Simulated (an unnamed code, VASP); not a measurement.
## Two plane-wave programs on Hf3N4

```
CELL_PARAMETERS angstrom
4.45579 0.00000 0.00000
0.00000 4.45579 0.00000
0.00000 0.00000 4.45579
ATOMIC_POSITIONS crystal
Hf 0.50000 0.50000 0.00000
Hf 0.00000 0.50000 0.50000
Hf 0.50000 0.00000 0.50000
N 0.50000 0.50000 0.50000
N 0.50000 0.00000 0.00000
N 0.00000 0.50000 0.00000
N 0.00000 0.00000 0.50000
```

Alike in both runs: task single point; functional PBE; k mesh 6 × 6 × 6; occupations gaussian, width 0.2 eV; no spin polarisation.

```csv
,VASP,unnamed code
version,VASP 6.6.1,unnamed code
potentials or method,"VASP PAW PBE potentials, release 64 (Hf_pv, N)","scalar-relativistic, plane waves, PAW"
plane-wave cutoff (eV),520,420
valence electrons in the cell,50,98
```

|  | VASP | unnamed code | unnamed code less VASP |
| --- | --- | --- | --- |
| gap on the k mesh at the Fermi level (eV) | none | none | - |
| pressure (GPa) | -1.7 | 0.0 | +1.69 |

A gap of «none» marks a metal or a gap that the smearing closes. The two sets of potentials don't hold the same shells in valence.

Spin-orbit coupling is left out, which matters for the levels of Hf.

Time and hardware:

|  | VASP | unnamed code |
| --- | --- | --- |
| wall time | not given | 5.7 s |
| run on | 1 core | 1 thread |
| processor | AMD EPYC 7R43 (Zen 3) | Arm Neoverse V2 |
| launch command | `mpirun -np 1 vasp_std > vasp.out` | `dft run input.yaml --threads 1 --pin off --max-ram 2048MiB --backend cpu --events-out ev --progress --plain --runs-dir out` |

Each run was timed once on a host shared with other jobs, which can slow it. A time includes anything else that the run computed. The unnamed code was a development build.
